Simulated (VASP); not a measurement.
# Si12Ni2H (an interface model) in VASP: relaxation of the atoms with PBE

Aim: the relaxation of the atoms of Si12Ni2H (an interface model) with PBE.

Everything below comes from runs of VASP 6.6.1. Logs are shortened: lines on timing, memory, paths and dates and some standing lists are left out, and cuts for length are marked.

## Step 1: The crystal as given

The cell holds a interface, 15 atoms: a = 3.867 Å, b = 3.867 Å, c = 29.625 Å, α = 90.00°, β = 90.00°, γ = 120.00°.

The cell was built by a generator and needn't be a form met in nature.

## Step 2: Relaxation of the atoms, PBE

INCAR reads:

```
ALGO = Normal ; DIPOL = 0.5 0.5 0.528
EDIFF = 1E-6 ; EDIFFG = -0.02
ENCUT = 520 ; GGA = PE
IBRION = 2 ; IDIPOL = 3
ISIF = 2 ; ISMEAR = 1
KPAR = 4 ; LASPH = T
LCHARG = F ; LDIPOL = T
LREAL = F ; LWAVE = F
NELM = 120 ; NSW = 90
PREC = Accurate ; SIGMA = 0.1
```

KPOINTS reads:

```
k-points
0
Gamma
  10 10 1
```

POSCAR reads:

```
Si12Ni2H
1.0
    3.8668983000      0.0000000000      0.0000000000
   -1.9334491000      3.3488322000      0.0000000000
    0.0000000000      0.0000000000     29.6252887400
Si Ni H
12 2 1
Direct
    0.0000000000      0.0000000000      0.2531620900
    0.6666670000      0.3333330000      0.2798059100
    0.6666670000      0.3333330000      0.3597373800
    0.3333330000      0.6666670000      0.3863812100
    0.3333330000      0.6666670000      0.4663126800
    0.0000000000      0.0000000000      0.4929565000
    0.0000000000      0.0000000000      0.5728845800
    0.6666670000      0.3333330000      0.5995284000
    0.3333340000      0.6666660000      0.6400343300
    0.6666670000      0.3333330000      0.6925152700
    0.0000000000      1.0000000000      0.7449928000
    0.3333340000      0.6666660000      0.7974703300
    0.0000000000      1.0000000000      0.6662731000
    0.6666670000      0.3333330000      0.7712281500
    0.0000000000      0.0000000000      0.2025296700
```

Potentials or basis: VASP PAW PBE potentials, release 64 (Si, Ni, H).

On the command line:

```
cat potpaw_PBE.64/Si/POTCAR potpaw_PBE.64/Ni/POTCAR potpaw_PBE.64/H/POTCAR > POTCAR
mpirun -np 4 vasp_std > vasp.out
```

OUTCAR:

```text
EDIFF = 1E-6
   EDIFFG = -0.02
   ENCUT = 520
   GGA = PE
   IBRION = 2
   ISIF = 2
   ISMEAR = 1
   LASPH = T
   LREAL = F
   NELM = 120
   NSW = 90
   PREC = Accurate

 ion  position               nearest neighbor table
   1  0.000  0.000  0.253-  15 1.50   2 2.37   2 2.37   2 2.37
   2  0.667  0.333  0.280-   1 2.37   1 2.37   1 2.37   3 2.37
   3  0.667  0.333  0.360-   4 2.37   4 2.37   4 2.37   2 2.37
   4  0.333  0.667  0.386-   3 2.37   3 2.37   3 2.37   5 2.37
   5  0.333  0.667  0.466-   6 2.37   6 2.37   6 2.37   4 2.37
   6  0.000  0.000  0.493-   7 2.37   5 2.37   5 2.37   5 2.37
   7  0.000  0.000  0.573-   6 2.37   8 2.37   8 2.37   8 2.37  13 2.77   9 2.99   9 2.99   9 2.99

   8  0.667  0.333  0.600-   7 2.37   7 2.37   7 2.37   9 2.53   9 2.53   9 2.53  10 2.75  13 2.98
                            13 2.98  13 2.98
   9  0.333  0.667  0.640-  13 2.36  13 2.36  13 2.36   8 2.53   8 2.53   8 2.53  10 2.72  10 2.72
                            10 2.72   7 2.99   7 2.99   7 2.99
  10  0.667  0.333  0.693-  14 2.33  13 2.36  13 2.36  13 2.36  11 2.72  11 2.72  11 2.72   9 2.72
                             9 2.72   9 2.72   8 2.75
  11  0.000  0.000  0.745-  13 2.33  14 2.36  14 2.36  14 2.36  10 2.72  12 2.72  12 2.72  10 2.72
                            10 2.72  12 2.72
  12  0.333  0.667  0.797-  14 2.36  14 2.36  14 2.36  11 2.72  11 2.72  11 2.72
  13  0.000  0.000  0.666-  11 2.33   9 2.36   9 2.36   9 2.36  10 2.36  10 2.36  10 2.36   7 2.77
                             8 2.98   8 2.98   8 2.98
  14  0.667  0.333  0.771-  10 2.33  11 2.36  11 2.36  11 2.36  12 2.36  12 2.36  12 2.36
  15  0.000  0.000  0.203-   1 1.50

  LATTYP: Found a hexagonal cell.
 ALAT       =     3.8668983000
 C/A-ratio  =     7.6612536565

  Lattice vectors:

 A1 = (   3.8668983000,   0.0000000000,   0.0000000000)
 A2 = (  -1.9334491000,   3.3488322000,   0.0000000000)
 A3 = (   0.0000000000,   0.0000000000,  29.6252887400)

Analysis of symmetry for initial positions (statically):
=====================================================================
 Subroutine PRICEL returns:
 Original cell was already a primitive cell.

 Routine SETGRP: Setting up the symmetry group for a
 hexagonal supercell.

 Subroutine GETGRP returns: Found  6 space group operations
 (whereof  6 operations were pure point group operations)
 out of a pool of 24 trial point group operations.

The static configuration has the point symmetry C_3v.

Analysis of symmetry for dynamics (positions and initial velocities):
=====================================================================
 Subroutine PRICEL returns:
 Original cell was already a primitive cell.

 Routine SETGRP: Setting up the symmetry group for a
 hexagonal supercell.

 Subroutine GETGRP returns: Found  6 space group operations
 (whereof  6 operations were pure point group operations)
 out of a pool of 24 trial point group operations.

The dynamic configuration has the point symmetry C_3v.

 Subroutine INISYM returns: Found  6 space group operations
 (whereof  6 operations are pure point group operations),
 and found     1 'primitive' translations

----------------------------------------------------------------------------------------

                                     Primitive cell

  volume of cell :     383.6354

  direct lattice vectors                    reciprocal lattice vectors
     3.866898300  0.000000000  0.000000000     0.258605198  0.149305775  0.000000000
    -1.933449100  3.348832200  0.000000000     0.000000000  0.298611558  0.000000000
     0.000000000  0.000000000 29.625288740     0.000000000  0.000000000  0.033754945

  length of vectors
     3.866898300  3.866898308 29.625288740     0.298611558  0.298611558  0.033754945

  position of ions in fractional coordinates (direct lattice)
     0.000000000  0.000000000  0.253162090
     0.666667000  0.333333000  0.279805910
     0.666667000  0.333333000  0.359737380
     0.333333000  0.666667000  0.386381210
     0.333333000  0.666667000  0.466312680
     0.000000000  0.000000000  0.492956500
     0.000000000  0.000000000  0.572884580
     0.666667000  0.333333000  0.599528400
     0.333334000  0.666666000  0.640034330
     0.666667000  0.333333000  0.692515270
     0.000000000  0.000000000  0.744992800
     0.333334000  0.666666000  0.797470330
     0.000000000  0.000000000  0.666273100
     0.666667000  0.333333000  0.771228150
     0.000000000  0.000000000  0.202529670

  ion indices of the primitive-cell ions
   primitive index   ion index
                 1           1
                 2           2
                 3           3
                 4           4
                 5           5
                 6           6
                 7           7
                 8           8
                 9           9
                10          10
                11          11
                12          12
[... 23 lines left out ...]
     0.000000000  0.000000000  0.000000000

 Subroutine IBZKPT returns following result:
 ===========================================

 Found     14 irreducible k-points:

 Following reciprocal coordinates:
            Coordinates               Weight
  0.000000  0.000000  0.000000      1.000000
  0.100000 -0.000000  0.000000      6.000000
  0.200000 -0.000000  0.000000      6.000000
  0.300000 -0.000000  0.000000      6.000000
  0.400000 -0.000000  0.000000      6.000000
  0.500000  0.000000  0.000000      3.000000
  0.100000  0.100000  0.000000      6.000000
  0.200000  0.100000  0.000000     12.000000
  0.300000  0.100000  0.000000     12.000000
  0.400000  0.100000  0.000000     12.000000
  0.200000  0.200000  0.000000      6.000000
  0.300000  0.200000  0.000000     12.000000
  0.400000  0.200000  0.000000      6.000000
  0.300000  0.300000  0.000000      6.000000
   k-points           NKPTS =     14   k-points in BZ     NKDIM =     14   number of bands    NBANDS=     42
   number of dos      NEDOS =    301   number of ions     NIONS =     15
   total plane-waves  NPLWV = 201600
   dimension x,y,z NGX =    30 NGY =   30 NGZ =  224
   dimension x,y,z NGXF=    60 NGYF=   60 NGZF=  448
   ions per type =              12   2   1
   NGX,Y,Z   is equivalent  to a cutoff of  12.90, 12.90, 12.57 a.u.
   NGXF,Y,Z  is equivalent  to a cutoff of  25.80, 25.80, 25.14 a.u.
 SYSTEM =  unknown system
   PREC   = accura    normal or accurate (medium, high low for compatibility)
   ISTART =      0    job   : 0-new  1-cont  2-samecut
   ICHARG =      2    charge: 1-file 2-atom 10-const
   ISPIN  =      1    spin polarized calculation?
   LNONCOLLINEAR =      F non collinear calculations
   LSORBIT =      F    spin-orbit coupling
   LASPH  =      T    aspherical Exc in radial PAW
   ENCUT  =  520.0 eV  38.22 Ry    6.18 a.u.   7.19  7.19 55.08*2*pi/ulx,y,z
   NELM   =    120;   NELMIN=  2; NELMDL= -5     # of ELM steps
   EDIFF  = 0.1E-05   stopping-criterion for ELM
   LREAL  =      F    real-space projection
   EDIFFG = -.2E-01   stopping-criterion for IOM
   NSW    =     90    number of steps for IOM
   IBRION =      2    ionic relax: 0-MD 1-quasi-New 2-CG
   NFREE  =      1    steps in history (QN), initial steepest desc. (CG)
   ISIF   =      2    stress and relaxation
   ISYM   =      2    0-nonsym 1-usesym 2-fastsym
   POTIM  = 0.5000    time-step for ionic-motion
   TEBEG  =    0.0;   TEEND  =   0.0 temperature during run
   PSTRESS=    0.0 pullay stress
   NELECT =      69.0000    total number of electrons
   NUPDOWN=      -1.0000    fix difference up-down
   EMIN   =  10.00;   EMAX   =-10.00  energy-range for DOS
   EFERMI =   0.00;   METHOD = LEGACY
   ISMEAR =     1;   SIGMA  =   0.10  broadening in eV -4-tet -1-fermi 0-gaus
   EFERMI_NEDOS =   21; number of points for ismear=-14 and -15
   IALGO  =     38    algorithm
   IMIX   =      4    mixing-type and parameters
     AMIX     =   0.40;   BMIX     =  1.00
     AMIX_MAG =   1.60;   BMIX_MAG =  1.00
  volume/ion in A,a.u.               =      25.58       172.59
  Fermi-wavevector in a.u.,A,eV,Ry     =   0.924099  1.746293 11.618806  0.853958
  Thomas-Fermi vector in A             =   2.049807
   LORBIT       =      0    0 simple, 1 ext, 2 COOP (PROOUT), +10 PAW based schemes
   GGA     = PE    functional components
   LHFCALC =     F    Hartree Fock is set to
   AEXX    =    0.0000 exact exchange contribution
   IVDW    =     0    specifies the selected vdW correction
   LEPSILON=     F    determine dielectric tensor
   LRPA    =     F    only Hartree local field effects (RPA)
 conjugate gradient relaxation of ions
 non-spin polarized calculation
 Methfessel and Paxton  Order N= 1 SIGMA  =   0.10
  energy-cutoff  :      520.00
  volume of cell :      383.64
 maximum number of plane-waves:     10373
 NGX is ok and might be reduce to    30
   NGX = 15   NGY = 15   NGZ =111

--------------------------------------- Ionic step        1  -------------------------------------------

 number of electron      69.0000019 magnetization

 Free energy of the ion-electron system (eV)
  ---------------------------------------------------
  ext. energy  EPLUGINS =         0.00000000
  ---------------------------------------------------
  free energy    TOTEN  =       -78.05281827 eV

  energy without entropy =      -78.05451680  energy(sigma->0) =      -78.05338445

------------------------ aborting loop because EDIFF is reached ----------------------------------------

  FORCE on cell =-STRESS in cart. coord.  units (eV):
  Direction    XX          YY          ZZ          XY          YZ          ZX
  --------------------------------------------------------------------------------------
  -------------------------------------------------------------------------------------
  Total        2.5668585      2.5668586      3.7222542      0.0000000      0.0000000     -0.0000000
  in kB       10.7199753     10.7199755     15.5452562      0.0000002      0.0000000     -0.0000000
  external PRESSURE =      12.3284023 kB  Pullay stress =       0.0000000 kB
[... 128 lines left out ...]
  FREE ENERGIE OF THE ION-ELECTRON SYSTEM (eV)
  ---------------------------------------------------
  free  energy   TOTEN  =       -78.4934865688 eV

  energy  without entropy=      -78.4988316169  energy(sigma->0) =      -78.49526825

 vacuum level on the upper side and lower side of the slab       (xc-potential included)        -0.233         0.017

[... ionic steps 4 to 31 ...]

--------------------------------------- Ionic step       32  -------------------------------------------

 number of electron      69.0000009 magnetization

------------------------ aborting loop because EDIFF is reached ----------------------------------------
[... 87 lines left out ...]
  FREE ENERGIE OF THE ION-ELECTRON SYSTEM (eV)
  ---------------------------------------------------
  free  energy   TOTEN  =       -79.3047165830 eV

  energy  without entropy=      -79.3056375049  energy(sigma->0) =      -79.30502356

 dipolmoment           0.000000      0.000000     -0.000416 electrons x Angstroem

--------------------------------------- Ionic step       34  -------------------------------------------

 number of electron      69.0000009 magnetization

 dipolmoment           0.000000      0.000000      0.000048 electrons x Angstroem

 Free energy of the ion-electron system (eV)
  ---------------------------------------------------
  ext. energy  EPLUGINS =         0.00000000
  ---------------------------------------------------
  free energy    TOTEN  =       -79.30483056 eV

  energy without entropy =      -79.30571600  energy(sigma->0) =      -79.30512571

 E-fermi :   2.9550     XC(G=0):  -7.0658

 val. band max:        2.9498049513   @ k =   0.0000   0.0000   0.0000
 cond. band min:       2.9601389974   @ k =   0.5000   0.0000   0.0000
 fundamental gap:      0.0103340461
 Fermi energy:         2.9549810731

 k-point     1 :       0.0000    0.0000    0.0000
  band No.  band energies     occupation
      1      -9.8693      2.00000
      2      -8.9021      2.00000
      3      -8.5907      2.00000
      4      -8.1896      2.00000
      5      -7.6834      2.00000
      6      -7.0967      2.00000
[... 619 lines left out ...]
     41       5.8428      0.00000
     42       6.0619      0.00000

------------------------ aborting loop because EDIFF is reached ----------------------------------------

 vacuum level on the upper side and lower side of the slab       (xc-potential included)        -0.129        -0.100

  FORCE on cell =-STRESS in cart. coord.  units (eV):
  Direction    XX          YY          ZZ          XY          YZ          ZX
  --------------------------------------------------------------------------------------
  -------------------------------------------------------------------------------------
  Total       -3.3386688     -3.3386689      0.0321565     -0.0000000      0.0000000     -0.0000000
  in kB      -13.9432877    -13.9432880      0.1342954     -0.0000002      0.0000000     -0.0000000
  external PRESSURE =      -9.2507601 kB  Pullay stress =       0.0000000 kB
[... 30 lines left out ...]
  FREE ENERGIE OF THE ION-ELECTRON SYSTEM (eV)
  ---------------------------------------------------
  free  energy   TOTEN  =       -79.3048305554 eV

  energy  without entropy=      -79.3057160047  energy(sigma->0) =      -79.30512571

 reached required accuracy - stopping structural energy minimisation

 vacuum level on the upper side and lower side of the slab         7.300         7.326
```

Run time: 65 min. Hardware: 4 MPI ranks of Intel Xeon Platinum 8259CL at 2.50GHz (Skylake/Cascade Lake), shared host; peak memory 0.65 GiB.

What came out:

- Free energy: -79.3048 eV
- Energy gained by relaxing: 83.5 meV/atom
- Ionic steps: 34
- Largest force after relaxing: 0.012 eV/Å
- Band gap on the k mesh: none (metal or under the smearing width)

Forces on the atoms (eV/Å):
```
Si   0.000  0.000 -0.002
Si   0.000  0.000  0.004
Si   0.000  0.000 -0.006
Si   0.000  0.000 -0.012
Si   0.000  0.000 -0.008
Si   0.000  0.000 -0.001
Si   0.000  0.000  0.006
Si   0.000  0.000  0.011
Si   0.000  0.000 -0.009
Si   0.000  0.000  0.000
Si   0.000  0.000 -0.003
Si   0.000  0.000  0.004
Ni   0.000  0.000  0.005
Ni   0.000  0.000  0.004
H    0.000  0.000  0.009
```

The path:
```tsv
step	energy change (eV)	largest force (eV/Å)	pressure (GPa)
1	0.0000	1.2304	1.23
2	-0.1616	0.9234	1.24
3	-0.4407	1.1461	1.72
4	-0.5587	0.5186	1.88
5	-0.5948	0.9039	2.06
6	-0.6914	0.6139	1.99
7	-0.7743	0.8757	1.98
8	-0.8775	0.7340	1.81
9	-0.9221	0.8236	1.65
10	-1.0115	0.4520	1.35
11	-1.0152	0.5970	1.30
12	-1.0561	0.8461	0.77
13	-1.0566	0.7326	0.81
14	-1.0984	0.3161	0.48
15	-1.1027	0.5364	0.33
16	-1.1436	0.3207	0.02
17	-1.1586	0.4248	-0.30
18	-1.1906	0.4031	-0.50
19	-1.2090	0.4084	-0.80
20	-1.2303	0.2670	-0.89
21	-1.2373	0.3063	-0.96
22	-1.2436	0.3086	-1.02
23	-1.2445	0.1754	-1.00
24	-1.2481	0.0831	-0.98
25	-1.2482	0.0877	-0.99
26	-1.2493	0.0506	-0.97
27	-1.2494	0.0655	-0.96
28	-1.2503	0.0523	-0.95
29	-1.2510	0.0517	-0.93
30	-1.2516	0.0408	-0.93
31	-1.2516	0.0640	-0.92
32	-1.2519	0.0259	-0.92
33	-1.2519	0.0298	-0.92
34	-1.2520	0.0122	-0.93
```

Final structure:
```
CELL_PARAMETERS angstrom
3.86690 0.00000 0.00000
-1.93345 3.34883 0.00000
0.00000 0.00000 29.62529
ATOMIC_POSITIONS crystal
Si 0.00000 0.00000 0.24126
Si 0.66667 0.33333 0.26698
Si 0.66667 0.33333 0.34683
Si 0.33333 0.66667 0.37346
Si 0.33333 0.66667 0.45343
Si 0.00000 0.00000 0.47993
Si 0.00000 0.00000 0.55996
Si 0.66667 0.33333 0.58801
Si 0.33333 0.66667 0.65954
Si 0.66667 0.33333 0.70971
Si 0.00000 0.00000 0.76607
Si 0.33333 0.66667 0.81209
Ni 0.00000 0.00000 0.68844
Ni 0.66667 0.33333 0.78964
H 0.00000 0.00000 0.19047
```

Spin polarisation is off, so any magnetic state and its effect on volume and gap are missing.
